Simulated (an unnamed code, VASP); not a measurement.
**One calculation of BAs, two programs**

```
B As
1.0
     3.38436    0.00000    0.00000
    -1.69218    2.93094    0.00000
     0.00000    0.00000   23.80000
B As
1 1
Direct
  0.33333 0.66667 0.37815
  0.66667 0.33333 0.37815
```

The cell was built by a generator and needn't be a form met in nature.

Alike in both runs: functional PBE; k mesh 9 × 9 × 1; occupations gaussian, width 0.02 eV; no spin polarisation.

The unnamed code relaxed the structure, and its values are those at the end. VASP's run is a single point on that final structure, the one shown.

```csv
,VASP,unnamed code
version,VASP 6.6.1,unnamed code
potentials or method,"VASP PAW PBE potentials, release 64 (B, As)","scalar-relativistic, plane waves, PAW"
plane-wave cutoff (eV),520,420
valence electrons in the cell,8,18
```

```tsv
	VASP	unnamed code	unnamed code less VASP
gap on the k mesh at the Fermi level (eV)	0.75	0.76	+0.010
least direct gap on the mesh (eV)	0.75	0.76	+0.010
```

The two sets of potentials don't hold the same shells in valence. The unnamed code warned: «slab_cell_height_set».

As with any semilocal functional, this PBE gap is likely too small.
